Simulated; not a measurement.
Single points with r2SCAN, PAW, spin-restricted, at the geometries given.

**Question.** Rank them by pressure, from most stretched to most compressed.
A.
LaRu2 (500 eV, 4×4×4 mesh on the cell that ran, as a rule the primitive one, fermi-dirac 0.1 eV)
```cif
data_structure
_symmetry_space_group_name_H-M 'P 1'
_symmetry_Int_Tables_number 1
_cell_length_a 5.6076
_cell_length_b 5.5950
_cell_length_c 5.6034
_cell_angle_alpha 60.174
_cell_angle_beta 60.160
_cell_angle_gamma 59.967
_cell_volume 124.59
loop_
_atom_site_label
_atom_site_type_symbol
_atom_site_fract_x
_atom_site_fract_y
_atom_site_fract_z
_atom_site_occupancy
Ru1 Ru 0.60929 0.67570 0.59874 1
Ru2 Ru 0.12150 0.62847 0.64273 1
Ru3 Ru 0.62273 0.62961 0.10164 1
Ru4 Ru 0.60516 0.17869 0.63377 1
La1 La 0.01082 0.97771 0.05344 1
La2 La 0.24563 0.20842 0.27655 1
```
B.
LiSe3 (500 eV, 4×4×4 mesh on the cell that ran, as a rule the primitive one, fermi-dirac 0.1 eV)
```
CELL_PARAMETERS angstrom
4.54828 -0.06414 -0.13417
-0.06414 4.42572 0.02390
-0.13417 0.02390 4.52324
ATOMIC_POSITIONS crystal
Li 0.00776 0.97870 0.98589
Se 0.98310 0.50669 0.50020
Se 0.50883 0.99111 0.51623
Se 0.49192 0.49600 0.00945
```
C.
In2Ag (500 eV, 4×4×4 mesh on the cell that ran, as a rule the primitive one, cold 0.0356 eV)
```
CELL_PARAMETERS angstrom
0.01614 -0.00119 5.55718
3.37730 -3.36003 2.78921
3.36990 3.36878 -2.76942
ATOMIC_POSITIONS crystal
Ag 0.26176 0.99632 0.98793
Ag 0.75720 0.99586 0.00221
In 0.66226 0.50249 0.81186
In 0.18141 0.17127 0.52376
In 0.34591 0.49466 0.18095
In 0.82877 0.82634 0.51193
```

**Answer.** A (-10.3 GPa), B (-5.1 GPa), C (5.3 GPa).

Origins: In2Ag, a known structure type with other elements, at an estimated volume; LaRu2, a strained cell with displaced atoms; LiSe3, a cell with some sites substituted. Caveats for one or more cells: the k mesh is coarse if the cell is a metal; many states at the Fermi level without spin polarisation, so a magnetic state may lie lower.

Run times: 3 timed runs behind this (inputs of 4 to 6 atoms) took 24 to 77 s of wall time each, on 1 to 2 threads (processor not recorded). The program was a development build.
